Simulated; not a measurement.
An input:

```yaml
crystal:
  lattice:
    - [14.0, 0.0, 0.0]
    - [0.0, 14.4, 0.0]
    - [0.0, 0.0, 14.8]
  atoms:
    - { symbol: Ti, position: [0.5, 0.5, 0.5], spin: 2.0 }
  symmetry: { detect: false, time_reversal: true }
hamiltonian:
  xc: blyp
  pseudopotentials:
    kind: paw
    paw:
      Ti: "pseudopotentials/Ti.paw"
basis:
  ecutwfc: 420
  fft_grid_basis: typed
kpoints:
  mp_grid: { grid: [1, 1, 1], shift: [0, 0, 0] }
magnetization:
  spin_polarized: true
scf:
  occupations: { method: fermi_dirac, width: 0.01 }
```

Output

```
Engine: dft, aarch64-unknown-linux-gnu
Pseudopotentials: kind: paw
Pseudopotential: Ti, paw, valence charge 12, recommended cutoff 420 eV (normal) 
Functional definition: BLYP
  parameter beta = 0.0042
  parameter a = 0.04918
  parameter b = 0.132
  parameter c = 0.2533
  parameter d = 0.349
  exchange = b88_x(beta = beta)
  correlation = lyp_c(a = a, b = b, c = c, d = d)
Crystal: 1 atoms, lattice volume = 2983.680 Å³
Basis set: ecut = 420 eV, 58327 PW (Γ), exchange–correlation on 192×200×200 points (8 copies of the dense FFT grid, shifted against one another)
Bands: 11, of which v1, the nominal top of the filled ones, is band 6 counted from 1 (5 counted from 0)
Symmetry: 1 space group operations
k-points: 1
Non-local potential: Ti, projectors of the file, l = 0: 3, l = 1: 2, l = 2: 3, l = 3: 1
PAW form: soft (Blöchl's): semilocal exchange-correlation on the pseudo side does not see the compensation charge
PAW frozen core: Ti, regenerated for the run's functional, and the local potential with it (the file was generated under x = pbe(κ = 0.804, μ = 0.2195149727645171), c = pbe(β = 0.06672455060314922))
PAW one-centre angular grid: Ti, 590 points (default); XC on 64 Gauss nodes
Initial density: superposition of atomic densities (neutral atoms: chi_scale 0, normalization atom)
Starting moments: Σ|m| = 2 μB on 1 of 1 site
Initial wavefunctions: pseudopotential atomic-orbital guess
Functional: x = b88, c = lyp
SCF iter   1: F=—  HF=-2500.962426 eV  |F-HF|=—  |Δ(HF+E_count)|=         —  Δρ=3.82e-3 (↑3.82e-3 ↓9.56e-4)  dr2=5.64e-1  dr2_m=1.32e-1  M=2.782 μB ∫|m|=2.786 μB  β_m=0.30  ethr=3.10e-3  ⟨swp⟩=6.5  Hψ=156  notcnv=0
Mixer restart at iter 1: flushing history
SCF iter   2: F=—  HF=-2501.045794 eV  |F-HF|=—  |Δ(HF+E_count)|=   8.34e-2  Δρ=1.04e-3 (↑1.04e-3 ↓5.68e-4)  dr2=4.41e-2  dr2_m=1.46e-2  M=2.561 μB ∫|m|=2.566 μB  β_m=0.35  ethr=3.10e-3  ⟨swp⟩=3.0  Hψ=57  notcnv=0  defer=1
SCF iter   3: F=—  HF=-2501.913104 eV  |F-HF|=—  |Δ(HF+E_count)|=         —  Δρ=5.81e-3 (↑5.81e-3 ↓2.16e-4)  dr2=2.33e-1  dr2_m=2.30e-1  M=2.378 μB ∫|m|=2.388 μB  β_m=1.00  ethr=3.67e-4  ⟨swp⟩=2.5  Hψ=38  notcnv=0  defer=1  κ⁻¹=1.0e0(r=1)
SCF iter   4: F=—  HF=-2501.550350 eV  |F-HF|=—  |Δ(HF+E_count)|=   3.63e-1  Δρ=3.99e-4 (↑3.99e-4 ↓1.64e-4)  dr2=2.23e-3  dr2_m=1.76e-3  M=2.399 μB ∫|m|=2.410 μB  β_m=0.35  ethr=4.17e-4  ⟨swp⟩=3.0  Hψ=49  notcnv=0  defer=1
...
iter 31 met the thresholds in force, and the SCF goes on: an eigenvalue changes by 6.76 meV, over its tolerance of 1.00 meV (output.eigenvalues, Limitations)
SCF iter  31: F=-2501.553840 eV  HF=-2501.553840 eV  |F-HF|=3.49e-9  |Δ(HF+E_count)|=  2.82e-11  Δρ=4.19e-7 (↑4.19e-7 ↓9.35e-8)  dr2=5.58e-9  dr2_m=1.46e-9  M=2.236 μB ∫|m|=2.252 μB  β_m=1.00  ethr=2.07e-12  ⟨swp⟩=1.0  Hψ=52  notcnv=0  κ⁻¹=1.9e-4(r=8)
iter 32 met the thresholds in force, and the SCF goes on: an eigenvalue changes by 7.18 meV, over its tolerance of 1.00 meV (output.eigenvalues, Limitations)
SCF iter  32: F=-2501.553840 eV  HF=-2501.553840 eV  |F-HF|=3.95e-9  |Δ(HF+E_count)|=  5.91e-12  Δρ=4.45e-7 (↑4.45e-7 ↓9.95e-8)  dr2=6.31e-9  dr2_m=1.65e-9  M=2.236 μB ∫|m|=2.252 μB  β_m=1.00  ethr=2.07e-12  ⟨swp⟩=1.0  Hψ=52  notcnv=0  κ⁻¹=1.9e-4(r=8)
iter 33 met the thresholds in force, and the SCF goes on: an eigenvalue changes by 3.32 meV, over its tolerance of 1.00 meV (output.eigenvalues, Limitations)
SCF iter  33: F=-2501.553840 eV  HF=-2501.553840 eV  |F-HF|=1.39e-9  |Δ(HF+E_count)|=  1.52e-10  Δρ=2.64e-7 (↑2.64e-7 ↓5.88e-8)  dr2=2.22e-9  dr2_m=5.78e-10  M=2.236 μB ∫|m|=2.252 μB  ethr=2.07e-12  ⟨swp⟩=1.0  Hψ=62  notcnv=0
Mixer restart at iter 33: flushing history
iter 34 has the input of iteration 24 again, and its energy change is against the last iteration that had it
iter 34 met the thresholds in force, and the SCF goes on: an eigenvalue changes by 1.43 meV, over its tolerance of 1.00 meV (output.eigenvalues, Limitations)
SCF iter  34: F=-2501.553840 eV  HF=-2501.553840 eV  |F-HF|=1.51e-10  |Δ(HF+E_count)|=    0.00e0  Δρ=9.01e-8 (↑9.01e-8 ↓1.96e-8)  dr2=2.55e-10  dr2_m=6.64e-11  M=2.236 μB ∫|m|=2.252 μB  ethr=2.07e-12  ⟨swp⟩=1.0  Hψ=52  notcnv=0
Mixer restart at iter 34: flushing history
SCF iter  35: F=-2501.553840 eV  HF=-2501.553840 eV  |F-HF|=4.09e-12  |Δ(HF+E_count)|=  4.09e-12  Δρ=1.56e-8 (↑1.56e-8 ↓3.09e-9)  dr2=2.37e-12  dr2_m=1.82e-12  M=2.236 μB ∫|m|=2.252 μB  ethr=2.07e-12  ⟨swp⟩=7.5  Hψ=206  notcnv=0
SCF iter  36: F=-2501.553840 eV  HF=-2501.553840 eV  |F-HF|=6.82e-12  |Δ(HF+E_count)|=  1.36e-12  Δρ=1.56e-8 (↑1.56e-8 ↓3.07e-9)  dr2=2.33e-12  dr2_m=1.82e-12  M=2.236 μB ∫|m|=2.252 μB  ethr=1.00e-12  ⟨swp⟩=1.0  Hψ=52  notcnv=0
SCF 1 converged in 36 iterations: F = -2501.553840 eV  dr2 = 2.33e-12
iteration 36: the least curvature of the free energy that was read at this close is 0.001 (0.060 in the run's own bands): near zero (its residual is 0.002), and the free energy falls along no way that was tried (none was if the reading's last walks met no value under 0.05)
SCF converged after 36 iterations
Stability not told: the SCF's own minimisation came to no verdict on its close, and a probe of this close did not settle it; the lowest value that the minimisation read is 4.2e-2 (residual 3.1e-3): no lower mode is shown, and none is ruled out
Magnetization: 2.2357 μB (7.1178 up, 4.8822 down)
Absolute magnetization: 2.2498 μB (∫|ρ↑−ρ↓|, with the PAW one-centre terms)
Spin contamination: 0.0031 ħ² per cell (⟨S²⟩ above its minimum at these occupations)
Per-site moments (μB) at R_I (Å): [(2.235742519838789, 5.775)]
Free energy (F): -2501.553840 eV
Harris-Foulkes:  -2501.553840 eV  (|F-HF|=6.82e-12)
Internal energy: -2501.546588 eV  (E = F + TS)
E sigma→0 (E₀):  -2501.550214 eV
Entropy (-TS):   -0.007252 eV (-7.252 meV/atom)
Fermi energy:    -3.764278 eV
--- Per-component energies (eV) ---
  E_band       = -365.369004
  E_kinetic    = 264.302905
  E_local      = -2495.797777  (includes V_loc(G=0)·N_el)
  E_nonlocal   = 13.703308
  E_hartree    = 1068.519859
  E_xc         = -90.416680
  E_vxc        = -112.066597  (∫ρ·V_xc dr)
  E_paw        = -1057.702579  (= ΣΔE_a)
  E_vpaw       = -172.550634  (= ΣTr[D̂ρ^β])
  E_aug_tail   = 0.000116  (compensation charges beyond the density's cutoff)
  E_ewald      = -204.172675
  E_core_change = 0.016934  (= ΣΔE_core)
  E_smearing   = -0.007252  (= −TS)
  E_closure    = 0.000000  (closes the sum)
  Σ components = -2501.553840   (vs F -2501.553840, Δ=0.00e0)
--- Band table (eV) ---
  k-point 0 ↑: bands = ["-62.1230", "-38.4509", "-38.4352", "-38.4352", "-4.5585", "-4.5585", "-4.2459", "-3.7441", "-3.5878", "-3.5878", "-1.2255"]
  k-point 0 ↓: bands = ["-60.4265", "-36.7994", "-36.7782", "-36.7782", "-3.7844", "-2.9180", "-2.9180", "-2.8512", "-2.2976", "-2.2976", "-1.0100"]
```

Launched by

```sh
dft run input.yaml --threads 4 --pin off --max-ram 8192MiB --backend cpu --events-out ev --progress --plain --runs-dir out
```

On 4 threads of Arm Neoverse V2 (shared host) this took about 85 s of wall time and 330 s of CPU time, with 1.7 GiB at the peak.
